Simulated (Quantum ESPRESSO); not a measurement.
# The net moment per atom of Ni2C, sorted by core time

```cif
data_structure
_symmetry_space_group_name_H-M 'P3m1'
_symmetry_Int_Tables_number 156
_cell_length_a 2.4920
_cell_length_b 2.4920
_cell_length_c 27.1020
_cell_angle_alpha 90.000
_cell_angle_beta 90.000
_cell_angle_gamma 120.000
_cell_volume 145.76
loop_
_atom_site_label
_atom_site_type_symbol
_atom_site_symmetry_multiplicity
_atom_site_Wyckoff_symbol
_atom_site_fract_x
_atom_site_fract_y
_atom_site_fract_z
_atom_site_occupancy
Ni1 Ni 1 a 0.00000 0.00000 0.23983 1
Ni2 Ni 1 b 0.33333 0.66667 0.31488 1
Ni3 Ni 1 c 0.66667 0.33333 0.38993 1
Ni4 Ni 1 a 0.00000 0.00000 0.46498 1
C1 C 1 a 0.00000 0.00000 0.76017 1
C2 C 1 b 0.33333 0.66667 0.76017 1
```

```tsv
rung	level	program and potentials	cutoff (eV)	k mesh	smearing	core time	chip	net moment per atom (μB)	notes
LDA	LDA	Quantum ESPRESSO, PseudoDojo 0.4.1 SR LDA standard	1333	10 × 10 × 1	cold 0.15	9.9 min	Intel Xeon 6975P-C Granite Rapids	0.45	-
GGA	PBE	Quantum ESPRESSO, SSSP 1.3 efficiency PBE	748	10 × 10 × 1	cold 0.15	10 min	Intel Xeon 6975P-C Granite Rapids	0.50	-
non-local van der Waals functional	rev-vdW-DF2	Quantum ESPRESSO, SSSP 1.3 efficiency PBE	748	10 × 10 × 1	cold 0.15	13 min	Intel Xeon 6975P-C Granite Rapids	0.48	potentials made for PBE
non-local van der Waals functional	optB86b-vdW	Quantum ESPRESSO, SSSP 1.3 efficiency PBE	748	10 × 10 × 1	cold 0.15	14 min	Intel Xeon 6975P-C Granite Rapids	0.49	potentials made for PBE
non-local van der Waals functional	vdW-DF-cx	Quantum ESPRESSO, SSSP 1.3 efficiency PBE	748	10 × 10 × 1	cold 0.15	19 min	AMD EPYC 7R43 Zen 3	0.49	potentials made for PBE
GGA + dispersion	PBE+D3(BJ)	Quantum ESPRESSO, SSSP 1.3 efficiency PBE	748	10 × 10 × 1	cold 0.15	20 min	Intel Xeon Platinum 8259CL Skylake/Cascade Lake	0.50	-
```

Times are single runs on shared hosts and different chips, so they are rough; meshes, cutoffs and the tasks' sizes weigh on the time. Task: single point. All rows: collinear spin, ferromagnetic start. Smearing widths are in eV. The cell was made for these runs and isn't a measured one. For a metal such meshes aren't converged. Meshes are those of the run's cell of 6 atoms unless a note names another. A magnetic state is the one that its parallel start led to; the crystal's real order can differ. Runs on faulty files, with rough fits or with known faults for this quantity aren't shown. No row holds spin-orbit coupling.

By rung: LDA 0.45; GGA 0.50; GGA + dispersion 0.50; non-local van der Waals functional 0.48 to 0.49 (μB).

Quantum ESPRESSO was version 7.5.
